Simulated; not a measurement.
MgNi3Te4: rattling a relaxed structure

The structure comes from a generated guess, relaxed at this level; another structure or a mixture of phases may lie lower.

These are results of DFT PBE, scalar-relativistic, plane waves, PAW, not measurements. Plane waves to 420 eV, a k mesh through Γ of 10×10×10 on the computed 8-atom cell and Gaussian smearing (0.10 eV); no spin polarisation.

The cell below (8 atoms, space group I-42m (No. 121)) is relaxed within its symmetry.

```
Mg Ni Te
1.0
    -3.00429    3.00429    5.72968
     3.00429   -3.00429    5.72968
     3.00429    3.00429   -5.72968
Mg Ni Te
1 3 4
Direct
  0.00000 0.00000 0.00000
  0.75000 0.25000 0.50000
  0.50000 0.50000 0.00000
  0.25000 0.75000 0.50000
  0.41558 0.41558 0.55321
  0.13763 0.58442 0.00000
  0.86237 0.86237 0.44679
  0.58442 0.13763 0.00000
```

For the test it was strained at random (σ = 1.5 % a component), the atoms were moved at random (σ = 0.15 Å), and all was relaxed again on a coarse 4×4×4 mesh (in the run’s order of axes) with 0.20 eV smearing, with no symmetry imposed.

These runs have no spin–orbit coupling, which can matter for Te. Trial moments died out on the coarse mesh, so the last step has no spin; another magnetic start might hold.

Q: Does it come back?

A: It returns, within 1 meV/atom of the unmoved cell on that mesh and with the same symmetry when read at 0.1 Å (P1 at 0.01 Å, so small strains and shifts remain). So it is stable against the distortions that fit this cell and that this random move excites. Modes that don't fit the cell aren't tested.

Wall time of the runs with 8 atoms in the input, where recorded: PBE single point (2 runs), 5.5 to 29 s each; PBE cell relaxation (2 runs), 98 s to 6.6 min each. They ran on 4 threads of Arm Neoverse V1. Launch command: `dft run input.yaml --threads 4 --pin off --max-ram 8192MiB --backend cpu --events-out ev --progress --plain --runs-dir out`. The times give a sense of scale, and aren't a controlled comparison. The hosts were shared, so the times are rough. The program was a development build.
